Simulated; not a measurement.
Theory: DFT PBE, scalar-relativistic, plane waves, PAW. Settings: cutoff 420 eV, Γ-centred meshes spaced at most about 0.3 Å⁻¹ (2π included), Gaussian smearing. No spin polarisation.

Temperature and zero-point effects are left out.

Question: Which of these relaxed structures of HfSiO4 is the lowest in energy?
A.

Space group F-43m (No. 216). a = 8.256 Å, b = 8.256 Å, c = 8.256 Å, α = 90.00°, β = 90.00°, γ = 90.00°
```json
{"atom": "Hf", "site": "4a", "symmetry": "-43m", "x": "0.0000", "y": "0.0000", "z": "0.0000"}
{"atom": "Si", "site": "4d", "symmetry": "-43m", "x": "0.2500", "y": "0.2500", "z": "0.7500"}
{"atom": "O", "site": "16e", "symmetry": ".3m", "x": "0.1358", "y": "0.3642", "z": "0.6358"}
```

B.

Space group Pmn2_1 (No. 31). a = 6.052 Å, b = 4.941 Å, c = 4.790 Å, α = 90.00°, β = 90.00°, γ = 90.00°
```
atom  site  symmetry       x       y       z
  Hf    2a       m.. 0.5000  0.9429  0.8022
  Si    2a       m.. 0.5000  0.3537  0.2355
   O    4b         1  0.7904  0.8271  0.5969
   O    2a       m.. 0.0000  0.3493  0.5977
   O    2a       m.. 0.0000  0.7034  0.0665
```

Answer: A. The other, B, lies 27 meV/atom higher. Counting O atoms around Hf and Si (those within 1.25 times the shortest such distance or 1.15 times the sum of covalent radii): A has Hf 4, Si 4; B has Hf 6, Si 4. Both come from invented guesses. Shaken at random and relaxed again, A came back. The lowest form computed isn't among them: it has the zircon type, space group I4_1/amd (No. 141), 11.1 Å³/atom, is reached from a cell as deposited in COD and lies 111 meV/atom below the best shown.

Spin–orbit coupling, which can matter for Hf, is left out. Cells without such a test can be saddle points. Some candidate types were left out of the draw beforehand, so a known form may be missing.
